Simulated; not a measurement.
Wurtzite CuCl, relaxed with r2SCAN, was run in a plane-wave code under altered settings. All numbers are computed, without spin polarisation but where a row says otherwise.

```
Cu Cl
1.0
     3.76305    0.00000    0.00000
    -1.88152    3.25890    0.00000
     0.00000    0.00000    6.26916
Cu Cl
2 2
Direct
  0.33333 0.66667 0.00412
  0.66667 0.33333 0.50412
  0.33333 0.66667 0.37088
  0.66667 0.33333 0.87088
```

The base run's other keys:
```yaml
kpoints:
  mp_grid: { grid: [6, 6, 2] }
hamiltonian:
  xc: hse06
scf:
  occupations: { method: fixed }
  n_extra_bands: 5
```

It takes 19 iterations with 1521 plane waves at 420 eV and 14 k points, and leaves a mean stress of +2.61 GPa. The gap over this mesh is 2.455 eV. It ran on 4 threads of Intel(R) Xeon(R) Platinum 8259CL CPU @ 2.50GHz (Skylake/Cascade Lake) (shared host).

Outcomes, with energy and stress as changes against the base:
```tsv
setting	outcome	ΔF (meV/atom)	Δ mean stress (GPa)	gap on the mesh (eV)	iterations	wall time
PBE hybrid, exx coeff 1.0, omega 0.5 1/Å	converged	–	+2.5	5.484	30	52 s
hamiltonian.xc: lc_wpbe	converged	–	-2.0	7.630	21	48 s
```
A dash marks a value that wasn't obtained or can't be compared. Stress is positive in compression. The base took 39 s. The base's mesh is coarse for a hybrid, so its own values aren't converged.

- PBE hybrid, exx coeff 1.0, omega 0.5 1/Å. That is 100 % exact exchange, screened with ω = 0.5 1/Å, against HSE06's 25 % screened at 0.208 1/Å. The mean stress moves by +2.5 GPa and the gap on the mesh by +3.029 eV (to 5.484). Totals of different functionals aren't comparable.
- hamiltonian.xc: lc_wpbe. The mean stress moves by -2.0 GPa and the gap on the mesh by +5.175 eV (to 7.630). It's another functional on the same cell, so totals aren't comparable.

The stress of a hybrid is loosely converged in these runs.

The meshes of the hybrids are coarse, so their gaps aren't converged to the digits shown.
